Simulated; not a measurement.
**Static calculation, BiHO**

System: BiHO (dumbbells prototype, strained and with displaced atoms), 3 atoms in the cell.

Input (lattice in Å, positions in fractions of it)
```yaml
crystal:
  lattice:
    - [-3.265674, 0.001414, 3.112502]
    - [-0.048642, 3.048785, 3.065273]
    - [-3.196791, 3.027132, 0.070296]
  atoms:
    - { symbol: Bi, position: [0.562908, 0.141183, 0.466295] }
    - { symbol: O, position: [0.987535, 0.605764, 0.925692] }
    - { symbol: H, position: [1.082429, 0.720616, 1.028584] }
kpoints:
  mp_grid: { grid: [2, 2, 2], shift: [0.5, 0.5, 0.5] }
hamiltonian:
  xc: pbe
  pseudopotentials:
    kind: paw_fr
    paw:
      Bi: "pseudopotentials/pbe/paw/dft_paw_generated_soft_1/Bi.paw"
      H: "pseudopotentials/pbe/paw/dft_paw_generated_soft_1/H.paw"
      O: "pseudopotentials/pbe/paw/dft_paw_generated_soft_1/O.paw"
scf:
  occupations: { method: fermi_dirac, width: 0.15 }
  convergence: { dr2_threshold: "1e-9 eV" }
  max_iter: 300
output:
  forces: true
  stress: true
  eigenvalues: true
magnetization:
  noncollinear: true
  spin_orbit: true
basis:
  ecutwfc: 600
```

All numbers below come from a development build, PBE with spin–orbit coupling, plane waves, PAW datasets (generated soft set 1).

What the run gave

* Pressure: -8.09 GPa
* Largest force: 3.794 eV/Å on H3
* Smearing term TS: 3.9 meV/atom
* Valence electrons: 22
* Irreducible k-points: 4
* CPU time: roughly 8 core-seconds on a shared host

| atom | Fx (eV/Å) | Fy (eV/Å) | Fz (eV/Å) |
| --- | --- | --- | --- |
| Bi1 | -0.305 | 0.472 | 0.414 |
| O2 | -1.757 | 1.817 | 1.802 |
| H3 | 2.062 | -2.289 | -2.216 |

Stress tensor in GPa, compression positive:
```
-8.60  1.13  1.20
 1.13 -7.34 -1.10
 1.20 -1.10 -8.32
```

The stress includes the program's correction for the finite plane-wave basis.

The k-mesh is coarse, so these values belong to this mesh and can lie far from the converged ones. The elements were drawn onto a prototype; most such cells aren't known phases.
